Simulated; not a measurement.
## Structure optimisation: silicon, beta-Sn type

Theory: DFT, PBE, plane waves (420 eV) with PAW, scalar-relativistic.

k-point mesh 13×13×9, Fermi-Dirac smearing 0.1 eV, no spin polarisation. Cell and atoms relax.

Starting structure:

```xyz
2
Lattice="-2.4350 2.4350 1.3295 2.4350 -2.4350 1.3295 2.4350 2.4350 -1.3295" Properties=species:S:1:pos:R:3 pbc="T T T"
Si    0.0000    0.0000    0.0000
Si    0.0000    2.4350    0.6648
```

The pressure at the start is -2.7 GPa. By how much does the volume change?

From 15.77 to 15.36 Å³ per atom, -2.6 %. The final cell has a = 4.806 Å, c = 2.660 Å (c/a = 0.553).

How much energy does the relaxation gain?

4.3 meV per atom.

Path of the relaxation (the plane waves are chosen anew near the end, which can shift the energy a little):

```tsv
step	E − E(final) (meV/atom)	V (Å³/atom)	P (GPa)	max force (eV/Å)
0	4.27	15.766	-2.72	0.002
1	0.34	15.412	-0.43	0.002
2	0.02	15.343	0.09	0.001
3	-0.05	15.362	0.00	0.001
4	0.00	15.362	-0.01	0.001
```

The k-point mesh keeps fewer symmetry operations than the starting structure has, so the cell can leave it.

Timing: the PBE relaxation behind this (2 atoms in its input) took 46 s of wall time on one thread of Intel Xeon Platinum 8259CL (Skylake/Cascade Lake). The command was `dft run input.yaml --threads 1 --pin off --max-ram 3584MiB --backend cpu --events-out ev --progress --plain --runs-dir out`. The host was shared, so the time is rough. The program was a development build.
